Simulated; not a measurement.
An input:

```yaml
crystal:
  lattice:
    - [-3.4812432237, 3.4770238501, 1.4103130503]
    - [3.4770238501, -3.4812432237, 1.4103130503]
    - [1.7779941571, 1.7779941571, -1.4180408408]
  atoms:
    - { symbol: Pd, position: [0.9999188199, 8.11801e-05, 1.0], spin: 0.5 }
    - { symbol: Pd, position: [0.7500811801, 0.2499188199, 0.5], spin: 0.5 }
hamiltonian:
  xc: pbe
  pseudopotentials:
    kind: paw
    paw:
      Pd: "pseudopotentials/Pd.paw"
basis:
  ecutwfc: 420
  fft_grid_basis: typed
kpoints:
  mp_grid: { grid: [15, 15, 15], shift: [0, 0, 0] }
magnetization:
  spin_polarized: true
scf:
  occupations: { method: fermi_dirac, width: 0.05 }
  lower_state_search: "off"
output:
  stress: true
```

Terminal output

```
Engine: dft, x86_64-unknown-linux-gnu
Pseudopotentials: kind: paw
Pseudopotential: Pd, paw, valence charge 18, recommended cutoff 420 eV (normal) 
Functional definition: PBE
  parameter kappa = 0.804
  parameter beta = 0.06672455060314922
  exchange = pbe_x(kappa = kappa, mu = beta*pi^2/3)
  correlation = pbe_c(beta = beta)
Crystal: 2 atoms, lattice volume = 34.854 Å³
Basis set: ecut = 420 eV, 673 PW (Γ)
Bands: 23, of which v1, the nominal top of the filled ones, is band 18 counted from 1 (17 counted from 0)
Symmetry: 4 space group operations
Space group: C2/c (ITA 15), of the structure as read, at distance tolerance 3.3e-5 Å
Magnetic group: BNS 15.85 (UNI 92), of the structure as read, at distance tolerance 3.3e-5 Å
k-points: 904 of 3375
Non-local potential: Pd, projectors of the file, l = 0: 2, l = 1: 2, l = 2: 2, l = 3: 1
PAW form: soft (Blöchl's): semilocal exchange-correlation on the pseudo side does not see the compensation charge
PAW one-centre angular grid: Pd, 590 points (default); XC on 64 Gauss nodes
Initial density: superposition of atomic densities (chi_scale 0.1, normalization cell)
Starting moments: Σ|m| = 1 μB on 2 of 2 sites
Initial wavefunctions: pseudopotential atomic-orbital guess
Functional: x = pbe(κ = 0.804, μ = 0.2195149727645171), c = pbe(β = 0.06672455060314922)
SCF iter   1: F=—  HF=-13947.359592 eV  |F-HF|=—  |Δ(HF+E_count)|=         —  Δρ=8.13e-2 (↑8.13e-2 ↓6.59e-2)  dr2=8.09e0  dr2_m=4.32e-2  M=0.676 μB ∫|m|=0.699 μB  β_m=0.30  ethr=3.10e-3  ⟨swp⟩=5.4  Hψ=173625  notcnv=0
spin=Collinear: Kerker preconditioning applied to the charge; magnetization (m = ρ↑ − ρ↓) channel mixes plain (no charge-response kernel on spin).
SCF iter   2: F=—  HF=-13945.971878 eV  |F-HF|=—  |Δ(HF+E_count)|=    1.39e0  Δρ=4.50e-2 (↑4.50e-2 ↓3.65e-2)  dr2=2.48e0  dr2_m=2.14e-2  M=0.665 μB ∫|m|=0.696 μB  β_m=0.30  ethr=3.10e-3  ⟨swp⟩=2.3  Hψ=82906  notcnv=0  defer=526
SCF iter   3: F=—  HF=-13945.398209 eV  |F-HF|=—  |Δ(HF+E_count)|=   5.74e-1  Δρ=1.73e-2 (↑1.26e-2 ↓1.73e-2)  dr2=1.22e-1  dr2_m=1.05e-2  M=0.657 μB ∫|m|=0.693 μB  β_m=0.30  ethr=3.10e-3  ⟨swp⟩=2.1  Hψ=69669  notcnv=0  defer=526
SCF iter   4: F=—  HF=-13945.401615 eV  |F-HF|=—  |Δ(HF+E_count)|=   3.41e-3  Δρ=6.14e-3 (↑6.14e-3 ↓3.91e-3)  dr2=5.99e-3  dr2_m=6.51e-3  M=0.641 μB ∫|m|=0.680 μB  β_m=0.30  ethr=3.40e-4  ⟨swp⟩=2.0  Hψ=93250  notcnv=0  defer=774
SCF iter   5: F=—  HF=-13945.402901 eV  |F-HF|=—  |Δ(HF+E_count)|=   1.29e-3  Δρ=4.17e-3 (↑4.17e-3 ↓3.83e-3)  dr2=1.75e-3  dr2_m=4.00e-3  M=0.628 μB ∫|m|=0.670 μB  β_m=0.30  ethr=1.66e-5  ⟨swp⟩=2.3  Hψ=57647  notcnv=0  defer=774
SCF iter   6: F=—  HF=-13945.404462 eV  |F-HF|=—  |Δ(HF+E_count)|=   1.56e-3  Δρ=2.86e-3 (↑2.86e-3 ↓2.80e-3)  dr2=7.00e-5  dr2_m=2.53e-3  M=0.617 μB ∫|m|=0.660 μB  β_m=0.30  ethr=4.85e-6  ⟨swp⟩=2.1  Hψ=68462  notcnv=0  defer=774
SCF iter   7: F=—  HF=-13945.404867 eV  |F-HF|=—  |Δ(HF+E_count)|=   4.05e-4  Δρ=2.33e-3 (↑2.33e-3 ↓2.27e-3)  dr2=4.25e-5  dr2_m=1.67e-3  M=0.607 μB ∫|m|=0.651 μB  β_m=0.30  ethr=1.94e-7  ⟨swp⟩=1.5  Hψ=57437  notcnv=0  defer=774
SCF iter   8: F=—  HF=-13945.405103 eV  |F-HF|=—  |Δ(HF+E_count)|=   2.36e-4  Δρ=1.90e-3 (↑1.85e-3 ↓1.90e-3)  dr2=3.14e-6  dr2_m=1.12e-3  M=0.599 μB ∫|m|=0.643 μB  β_m=0.30  ethr=1.18e-7  ⟨swp⟩=2.4  Hψ=75812  notcnv=0  defer=774
Mixer restart at iter 8: flushing history
spin-set hold released at iteration 8 (site moments contracting): the magnetisation degrees of freedom join the quasi-Newton model from the next iteration; the mixer history was flushed
SCF iter   9: F=—  HF=-13945.405268 eV  |F-HF|=—  |Δ(HF+E_count)|=   1.65e-4  Δρ=1.60e-3 (↑1.54e-3 ↓1.60e-3)  dr2=2.37e-6  dr2_m=7.90e-4  M=0.591 μB ∫|m|=0.635 μB  β_m=0.45  ethr=8.71e-9  ⟨swp⟩=2.1  Hψ=71255  notcnv=0  defer=774
SCF iter  10: F=—  HF=-13945.405608 eV  |F-HF|=—  |Δ(HF+E_count)|=   3.40e-4  Δρ=7.64e-4 (↑7.64e-4 ↓7.30e-4)  dr2=9.48e-7  dr2_m=1.78e-4  M=0.560 μB ∫|m|=0.604 μB  β_m=0.82  ethr=6.57e-9  ⟨swp⟩=2.1  Hψ=75159  notcnv=0  defer=774
SCF iter  11: F=—  HF=-13945.405790 eV  |F-HF|=—  |Δ(HF+E_count)|=   1.82e-4  Δρ=2.97e-4 (↑1.79e-4 ↓2.97e-4)  dr2=5.95e-6  dr2_m=1.74e-5  M=0.515 μB ∫|m|=0.554 μB  β_m=0.91  ethr=2.63e-9  ⟨swp⟩=3.0  Hψ=90486  notcnv=0  defer=774
SCF iter  12: F=—  HF=-13945.405823 eV  |F-HF|=—  |Δ(HF+E_count)|=   3.31e-5  Δρ=1.43e-4 (↑1.43e-4 ↓6.09e-5)  dr2=5.05e-6  dr2_m=2.44e-6  M=0.494 μB ∫|m|=0.530 μB  β_m=0.82  ethr=2.63e-9  ⟨swp⟩=2.6  Hψ=82423  notcnv=0  defer=774
SCF iter  13: F=—  HF=-13945.405826 eV  |F-HF|=—  |Δ(HF+E_count)|=   3.01e-6  Δρ=4.11e-5 (↑2.55e-5 ↓4.11e-5)  dr2=9.29e-8  dr2_m=3.30e-7  M=0.485 μB ∫|m|=0.520 μB  β_m=0.91  ethr=2.78e-10  ⟨swp⟩=2.5  Hψ=163963  notcnv=0
iter 14 did not close the SCF: its close was put off for a magnetic moment that had not settled (scf_convergence_deferred on its scf_iter line)
SCF iter  14: F=-13945.405827 eV  HF=-13945.405827 eV  |F-HF|=4.87e-9  |Δ(HF+E_count)|=   4.87e-7  Δρ=8.25e-6 (↑5.38e-6 ↓8.25e-6)  dr2=3.38e-9  dr2_m=1.43e-8  M=0.480 μB ∫|m|=0.515 μB  β_m=0.95  ethr=2.58e-10  ⟨swp⟩=4.0  Hψ=132946  notcnv=0
iter 15 did not close the SCF: its close was put off for a magnetic moment that had not settled (scf_convergence_deferred on its scf_iter line)
SCF iter  15: F=-13945.405827 eV  HF=-13945.405827 eV  |F-HF|=2.11e-10  |Δ(HF+E_count)|=   2.07e-8  Δρ=1.59e-6 (↑1.33e-6 ↓1.59e-6)  dr2=1.33e-10  dr2_m=6.38e-10  M=0.481 μB ∫|m|=0.515 μB  β_m=0.98  ethr=9.38e-12  ⟨swp⟩=1.0  Hψ=123016  notcnv=0
```

The calculation hadn't finished when its time ran out.

The PBE equation of state behind this (2 atoms in its input) was stopped at its time limit after 3.3 min of wall time on one thread of Intel Xeon Platinum 8259CL (Skylake/Cascade Lake). Command: `dft run input.yaml --threads 1 --pin off --max-ram 3584MiB --backend cpu --events-out ev --progress --plain --runs-dir out`. The host was shared, and the program was a development build.
